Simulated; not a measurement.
Level of theory: DFT PBE, scalar-relativistic, plane waves, PAW. Settings: cutoff 420 eV, Γ-centred meshes spaced at most about 0.3 Å⁻¹, and about 0.25 Å⁻¹ or finer for metals (2π included), Gaussian smearing. Spin is collinear in cells that carry moments; the others ran without spin or lost their moments.

All energies are static (0 K, no zero-point motion).

Two forms of Ge3PdRu were relaxed alike.

A. (parallel moments up to 2.0 μB)

Space group Pm-3m (No. 221). a = 4.773 Å, b = 4.773 Å, c = 4.773 Å, α = 90.00°, β = 90.00°, γ = 90.00°
```tsv
atom	site	symmetry	x	y	z
Ge	3d	4/mm.m	0.0000	0.0000	0.5000
Pd	1a	m-3m	0.0000	0.0000	0.0000
Ru	1b	m-3m	0.5000	0.5000	0.5000
```

B. (no moments)

Space group P6/mmm (No. 191). a = 5.180 Å, b = 5.180 Å, c = 5.117 Å, α = 90.00°, β = 90.00°, γ = 120.00°
| atom | site | symmetry | x | y | z |
| --- | --- | --- | --- | --- | --- |
| Ge | 3f | mmm | 0.5000 | 0.0000 | 0.0000 |
| Ru | 1a | 6/mmm | 0.0000 | 0.0000 | 0.0000 |
| Pd | 1b | 6/mmm | 0.0000 | 0.0000 | 0.5000 |

**Question.** Which would you expect to be lower, and how large is the difference?

**Answer.** B is lower, by 234 meV/atom. A has the antiperovskite type, space group Pm-3m (No. 221), 21.7 Å³/atom and no gap on its mesh; B has space group P6/mmm (No. 191), 23.8 Å³/atom and no gap. Counting Ge atoms around Pd and Ru (those within 1.25 times the shortest such distance or 1.15 times the sum of covalent radii; the shortest distance is added where it is long for a bond), A has Pd 6, Ru 12 from 3.4 Å and B has Ru 6, Pd 12 from 3.6 Å. B holds Ge–Ge nets (shortest 2.59 Å); in A the shortest Ge–Ge distance is 3.37 Å. Their magnetic states differ too. The lower one is the more open, so pressure narrows the difference. Even the lower one lies +0.72 eV/atom against the reference forms of the elements (uncorrected), so neither is stable at this level. In A, Ge has 2 Pd at 2.39 Å, 4 Ru at 3.37 Å and 8 Ge at 3.37 Å; around Pd lie 6 Ge at 2.39 Å; Ru has 12 Ge at 3.37 Å. In B, Ge has 4 Ge at 2.59 Å and 2 Ru at 2.59 Å; Ru has 2 Pd at 2.56 Å and 6 Ge at 2.59 Å; Pd is surrounded by 2 Ru at 2.56 Å. Both come from invented guesses. The lowest form computed isn't among them: it has space group P4/mmm (No. 123), 23.5 Å³/atom and lies 0.48 eV/atom below the best shown.

Another magnetic order may lie lower. Cells relaxed within their symmetry can be saddle points. Some candidate types were left out of the draw beforehand, so a known form may be missing.
